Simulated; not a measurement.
Input and command of a calculation (plane waves; scalar-relativistic PAW potentials unless the input names others):

```yaml
crystal:
  lattice:
    - [2.775673656, 0.0, 0.0]
    - [0.0, 2.775673656, 0.0]
    - [0.0, 0.0, 3.4766961472]
  atoms:
    - { symbol: Mn, position: [0.5, 0.5, 0.5], spin: 2.34 }
    - { symbol: Ge, position: [0.0, 0.0, 0.0] }
basis:
  ecutwfc: "40 Ry/bohr"
kpoints:
  mp_grid: { grid: [20, 20, 16] }
hamiltonian:
  xc: pbe
scf:
  occupations: { method: gaussian, width: 0.1 }
  max_iter: 80
output:
  forces: true
  eigenvalues: true
  stress: true
magnetization:
  spin_polarized: true
```

```bash
dft run input.yaml --threads 1 --pin off --max-ram 2560MiB --backend cpu --events-out ev --progress --plain --runs-dir out
```

Q: What will the program do with this input?

A: The program refuses it, because of a cutoff in the wrong unit (basis.ecutwfc: 420 → "40 Ry/bohr"). With the sound run's settings it is accepted.

Abridged log:
```
Error: YAML parse error: error: line 10 column 12: unknown unit factor `Ry/bohr`
  --> <input>:10:12
   |
 8 |     - { symbol: Ge, position: [0.0, 0.0, 0.0] }
 9 | basis:
10 |   ecutwfc: "40 Ry/bohr"
   |            ^ unknown unit factor `Ry/bohr`
11 | kpoints:
12 |   mp_grid: { grid: [20, 20, 16] }
   |
```